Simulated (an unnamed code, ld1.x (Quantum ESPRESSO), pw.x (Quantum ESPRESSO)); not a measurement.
## palladium: does the PAW potential hold in the solid?

```json
{
  "Element": "Pd",
  "Generator": "ld1.x (Quantum ESPRESSO) 7.5",
  "Type": "PAW",
  "Functional": "LDA (PW92)",
  "Relativity": "scalar-relativistic",
  "Frozen core": "[Kr]",
  "Valence charge": "10",
  "Reference configuration": "4d10 5s0 5p0",
  "Partial waves": "5s (bound, empty): rcut 1.90, rcutus 2.65 bohr; 5s channel at 2.35 Ry: rcut 1.90, rcutus 2.65 bohr; 5p (bound, empty): rcut 3.70, rcutus 4.80 bohr; 5p channel at 1.35 Ry: rcut 3.70, rcutus 4.80 bohr; 4d (bound): rcut 1.65, rcutus 2.30 bohr; 4d channel at 4.3 Ry: rcut 1.65, rcutus 2.30 bohr",
  "Local potential": "all-electron potential smoothed inside 4.35 bohr (lloc = -1)",
  "Core correction": "Bessel-smoothed model core inside 1.70 bohr",
  "Augmentation charge": "PSQ, inside the norm-conserving radii"
}
```

Crystal test: diamond Pd in pw.x 7.5, no spin, 8³ k-points, Fermi–Dirac smearing 0.01 Ry, cutoffs 45/360 Ry. The reference is all-electron LAPW (unnamed code) with the same functional, mesh and smearing; V0 and B0 come from Birch–Murnaghan fits to the pressures at five volumes. Errors are pseudo minus all-electron; Δ is the rms difference of the E(V) curves that follow from these fits, minima aligned, over ±6 % about the mean V0. Mesh and smearing are coarse, so the numbers serve the comparison and aren't converged zero-temperature values; the lattice is a test structure that the element need not adopt.

All-electron: a0 = 5.621 Å (V0 = 22.19 Å³/atom), B0 = 96.8 GPa.

Task: How far does the potential miss the all-electron equation of state?

Result: converged, but broken (pressure over 100 GPa off). The pressure does not cross zero within the volumes sampled, so no fit is given. The largest radius (4.80 bohr) exceeds half the bond length (2.30 bohr), so the spheres overlap, which is one possible source of error among others. Atomic configuration tests: 2 of 9 tests not solved or not reliable. A pressure error of this size marks a broken potential; the numbers have no physical meaning.

```json
{"V (Å³/atom)": "21.086", "P all-electron (GPa)": "5.70", "P pseudo (GPa)": "174.76"}
{"V (Å³/atom)": "21.641", "P all-electron (GPa)": "2.62", "P pseudo (GPa)": "155.00"}
{"V (Å³/atom)": "22.196", "P all-electron (GPa)": "-0.01", "P pseudo (GPa)": "137.43"}
{"V (Å³/atom)": "22.751", "P all-electron (GPa)": "-2.24", "P pseudo (GPa)": "121.75"}
{"V (Å³/atom)": "23.306", "P all-electron (GPa)": "-4.14", "P pseudo (GPa)": "107.78"}
```

Task: At the middle volume, how do free energy and pressure move when the wave cutoff is lowered (ecutrho held at 360 Ry)?

Result:

| cutoff (Ry) | shift of F (meV/atom) | shift of P (GPa) |
| --- | --- | --- |
| 20 | +95.2 | -4.34 |
| 27 | +43.0 | -0.84 |
| 36 | +1.7 | -0.01 |

The run at the middle volume (29 k-points, 9 iterations) took about 14 s on one core of a shared host (Neoverse-V2, 32 threads, 247 GiB, load 10).
